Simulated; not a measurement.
## BeCl$_{2}$ in the program, settings compared

The command:

```bash
dft run input.yaml --threads 1 --pin off --max-ram 2560MiB --backend cpu --events-out ev --progress --plain --runs-dir out
```

Input:

```yaml
crystal:
  lattice:
    - [0.0, 0.0, 5.172152]
    - [5.163581, 0.0, 0.0]
    - [2.581791, 4.849053, -2.586076]
  atoms:
    - { symbol: Cl, position: [0.11811, 0.1032, 0.23622] }
    - { symbol: Cl, position: [0.88189, 0.8968, 0.76378] }
    - { symbol: Cl, position: [0.38189, 0.33942, 0.76378] }
    - { symbol: Cl, position: [0.61811, 0.66058, 0.23622] }
    - { symbol: Be, position: [0.25, 0.0, 0.0] }
    - { symbol: Be, position: [0.75, 0.0, 0.0] }
  symmetry: { tolerance: 0.0003 }
kpoints:
  mp_grid: { grid: [4, 4, 4], shift: [0, 0, 0] }
magnetization:
  spin_polarized: false
scf:
  occupations: { method: cold, width: 0.0413 }
hamiltonian:
  pseudopotentials: { kind: paw }
  xc: pbe
basis:
  ecutwfc: 420
output:
  forces: true
  stress: true
  eigenvalues: true
  write_density: true
  write_potential: true
  elf: true
  volumetric_format: npy
```

Origin of the cell: a known structure type with other elements, at an estimated volume, so it need not be a known compound.

Output of this run (shortened):

```
Pseudopotentials: kind: paw
Pseudopotential: Cl, paw, valence charge 7, recommended cutoff 420 eV (normal), Cl.paw
Pseudopotential: Be, paw, valence charge 2, recommended cutoff 420 eV (normal), Be.paw
Functional definition: PBE
  exchange = pbe_x(kappa = kappa, mu = beta*pi^2/3)
  correlation = pbe_c(beta = beta)
Crystal: 6 atoms, lattice volume = 129.503 Å³
Basis set: ecut = 420 eV, 2505 PW (Γ), exchange–correlation on 72×72×90 points (8 copies of the dense FFT grid, shifted against one another)
Bands: 22, of which v1, the nominal top of the filled ones, is band 16 counted from 1 (15 counted from 0)
Symmetry: 8 space group operations
Space group: Ibam (ITA 72), of the structure as read, at distance tolerance 1.5e-3 Å
k-points: 18 of 64
[… 4 lines left out …]
Initial density: superposition of atomic densities (neutral atoms: chi_scale 0, normalization atom), corrected by the library's trained network
Functional: x = pbe(κ = 0.804, μ = 0.219515), c = pbe(β = 0.066725)
SCF iter   1: F=—  HF=-4511.895151 eV  Δρ=7.62e-4  dr2=4.30e-4
SCF iter   2: F=—  HF=-4511.894635 eV  S|Δr|=    0.00e0  Δρ=4.57e-4  dr2=3.64e-4  defer=1
SCF iter   3: F=—  HF=-4511.894585 eV  S|Δr|=    0.00e0  Δρ=2.71e-4  dr2=8.60e-5  defer=1
SCF iter   4: F=—  HF=-4511.894652 eV  S|Δr|=    0.00e0  Δρ=4.73e-5  dr2=4.07e-6  defer=1
SCF iter   5: F=—  HF=-4511.894653 eV  S|Δr|=    0.00e0  Δρ=1.45e-5  dr2=5.20e-7  defer=1
SCF iter   6: F=-4511.894653 eV  HF=-4511.894653 eV  S|Δr|=    0.00e0  Δρ=3.55e-6  dr2=4.56e-8
SCF 1 converged in 6 iterations: F = -4511.894653 eV  dr2 = 4.56e-8
SCF converged after 6 iterations
Stability not checked: this state was not tested for a lower state beside it, because cold or Methfessel-Paxton smearing, or corrected tetrahedra, fill the levels in a way that the test cannot read (fill_not_monotonic; […]
Free energy (F): -4511.894653 eV
Harris-Foulkes:  -4511.894653 eV  (|F-HF|=3.52e-8)
Internal energy: -4511.894653 eV  (E = F + TS)
E sigma→0 (E₀):  -4511.894653 eV
Fermi energy:    3.925332 eV
--- Per-component energies (eV) ---
  E_band       = -127.271881
  E_kinetic    = 681.432461
  E_local      = -1094.362973  (includes V_loc(G=0)·N_el)
  E_nonlocal   = 122.477750
  E_hartree    = 340.133081
  E_xc         = -466.109937
  E_vxc        = -527.141695  (∫ρ·V_xc dr)
  E_paw        = -2755.916705  (= ΣΔE_a)
  E_vpaw       = 10.055612  (= ΣTr[D̂ρ^β])
  E_aug_tail   = 0.000355  (compensation charges beyond the density's cutoff)
  E_ewald      = -1339.548685
  E_smearing   = -0.000000  (= −TS)
  Σ components = -4511.894653   (vs F -4511.894653, Δ=0.00e0)
--- Forces (eV/Å), atoms counted from 1 ---
  atom   1  Cl    -0.583954    -0.600856     0.000000
  atom   2  Cl     0.583954     0.600856     0.000000
  atom   3  Cl    -0.583954     0.600857     0.000000
  atom   4  Cl     0.583954    -0.600857    -0.000000
  atom   5  Be     0.000000     0.000000     0.000000
  atom   6  Be     0.000000     0.000000     0.000000
  max |Σ_I F_I| component: 1.11e-16 eV/Å
--- Stress (GPa, compression-positive) ---
       -1.253402       0.000000       0.000000
        0.000000      -1.165110       0.000000
        0.000000       0.000000      -0.485005
  P = ⅓ Tr σ = -0.9678 GPa (-9.678 kbar)
```

The same input was run again with these changes:

1. `basis.ecutwfc` 420 → "51.4 Ry"; `scf.occupations.width` 0.0413 → 0.025; `hamiltonian.dispersion` default → d3bj
2. `scf.occupations.method` cold → fermi_dirac; `scf.occupations.width` 0.0413 → 0.01
3. `scf.initial_density.chi_scale` default → 0.3
4. `total_charge` default → 6; `scf.max_iter` default → 50

```tsv
run	end	SCF iterations	P (GPa)	max force component (eV/Å)	moment (μB)	ΔE(σ→0) (meV/atom)
base	converged	6	-0.97	0.601	–	0
1	converged	7	-2.41	0.589	–	–
2	converged	6	-0.97	0.601	–	0.00
3	converged	7	-0.97	0.601	–	0.00
4	converged	10	–	1.413	–	–
```

Energies are compared only where functional, datasets, charge and starting cell are the same.

Not properties of the system: run 4 (a charge that the system can't hold).

Run 4: charged cell with a uniform background, whose pressure depends on convention; no spin, though holes on the anions or broken bonds may carry moments; the k mesh is coarse if the cell is a metal.

Time of the base run: 1.7 s of wall time on 1 CPU thread(s) of a shared host, from the program's own first density.
